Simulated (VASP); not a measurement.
ZnSiP2 (II-IV-V2 ordering on zincblende lattice): one PBE single-point calculation in two programs

```
CELL_PARAMETERS angstrom
1.89249 1.09263 6.16474
-1.89249 1.09263 6.16474
0.00000 -2.18526 6.16474
ATOMIC_POSITIONS crystal
Zn 0.00673 0.00673 0.00673
Si 0.49240 0.49240 0.49240
P 0.37532 0.37532 0.37532
P 0.87556 0.87556 0.87556
```

Datasets and cutoffs are each program's own. VASP's cell holds 26 valence electrons and the unnamed code's 26. The unnamed code's stress includes a Pulay correction; VASP's doesn't. The unnamed code solved a whole band path, VASP its corner points and band edges.

Cutoffs: 520 eV in VASP, 420 eV in the unnamed code. k meshes: 8×8×8 and 8×8×8.

|  | VASP | unnamed code |
| --- | --- | --- |
| gap between bands v and c | -0.30 eV (bands overlap: a metal) | -0.30 eV (bands overlap: a metal) |
| least direct gap | 0.00 eV | 0.00 eV |
| pressure | 2.0 GPa | 2.0 GPa |
| largest force | 0.11 eV/Å | 0.13 eV/Å |

Band v is the last that the valence electrons fill when counted band by band, and c is the next. Levels in eV from the top of v, the unnamed code:

| point | v−1 | v | c | c+1 |
| --- | --- | --- | --- | --- |
| Γ | -0.11 | 0.00 | 0.00 | 1.85 |
| L | -4.04 | -1.76 | 0.16 | 3.30 |
| B1 | -3.32 | -2.47 | 1.60 | 1.95 |
| B | -3.32 | -2.47 | 1.60 | 1.95 |
| Z | -0.38 | -0.38 | 0.07 | 2.34 |
| X | -3.50 | -2.49 | 1.41 | 2.80 |
| Q | -3.50 | -2.49 | 1.41 | 2.80 |
| F | -1.82 | -1.25 | -0.30 | 0.76 |

VASP:

```
point    v−1      v      c   c+1
    Γ  -0.10   0.00   0.00  1.85
    L  -4.04  -1.75   0.16  3.30
   B1  -3.32  -2.48   1.60  1.95
    B  -3.32  -2.48   1.60  1.95
    Z  -0.38  -0.38   0.08  2.34
    X  -3.51  -2.49   1.41  2.81
    Q  -3.51  -2.49   1.41  2.81
    F  -1.82  -1.25  -0.30  0.76
```

Forces (eV/Å), VASP:

| atom | Fx | Fy | Fz |
| --- | --- | --- | --- |
| Zn | 0.000 | 0.000 | -0.032 |
| Si | 0.000 | 0.000 | 0.115 |
| P | 0.000 | 0.000 | -0.083 |
| P | 0.000 | 0.000 | 0.000 |

unnamed code:

```tsv
atom	Fx	Fy	Fz
Zn	0.000	0.000	-0.038
Si	0.000	0.000	0.127
P	0.000	0.000	-0.109
P	0.000	0.000	0.020
```

Timing: the PBE single point behind this (4 atoms in its input) took 3.6 min on one MPI rank of Intel Xeon Platinum 8488C. Command: `mpirun -np 1 vasp_std`. The host was shared with other jobs.
